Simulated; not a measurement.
**Notes on ZrP**

```
CELL_PARAMETERS angstrom
3.61857 0.00000 0.00000
-1.80929 3.13378 0.00000
0.00000 0.00000 12.10310
ATOMIC_POSITIONS crystal
Zr 0.33333 0.66667 0.12500
Zr 0.66667 0.33333 0.62500
Zr 0.33333 0.66667 0.37500
Zr 0.66667 0.33333 0.87500
P 0.00000 0.00000 0.00000
P 0.00000 0.00000 0.50000
P 0.66667 0.33333 0.25000
P 0.33333 0.66667 0.75000
```

The numbers come from plane-wave PAW DFT: PBE, no spin polarisation, 420 eV, 11×11×3 Γ-centred k points, fermi-dirac occupations (width 0.1 eV). Nothing was relaxed.

**Question.** Is it stable against the elements?

**Answer.** -1.30 eV an atom against the elements' usual phases (free molecules for gases, crystals otherwise, with no correction for O₂ or N₂), so it is bound against them; other compounds may still compete. Relaxing would lower it.

**Question.** What does the stress say?

**Answer.** The pressure is 15.4 GPa (compression positive), so with the atoms held at these fractions the cell would first expand; the forces are large, so a full relaxation may end otherwise. The principal stresses 13.1, 13.1, 20.1 GPa differ, so its shape would change too.

**Question.** Which atom feels the largest force, and which way?

**Answer.** The largest is on Zr3 (and as large on other atoms): 2.24 eV/Å, components (0.00, 0.00, 2.24). It makes 126° with the line to a nearest neighbour, P7 at 2.58 Å.

**Question.** Metal or insulator?

**Answer.** It is a metal, with about 2.9 states/eV a cell as the mean within 0.25 eV of the Fermi level, mostly Zr d (81 %).

**Question.** Describe some of the short contacts.

**Answer.** Zr–P at 2.58 Å: least valence density 0.39 e/Å³ and ELF 0.31 there. Zr–Zr at 3.03 Å: least valence density 0.24 e/Å³ and ELF 0.26 there. These are pseudo-fields; inside the PAW spheres they differ from the all-electron ones.

Origin: a known structure type with other elements, at an estimated volume, so it need not be a known compound. Caveats: atoms or cell far from equilibrium.

The run behind this (8 atoms in its input) took 73 s of wall time on one thread (processor not recorded). The program was a development build.
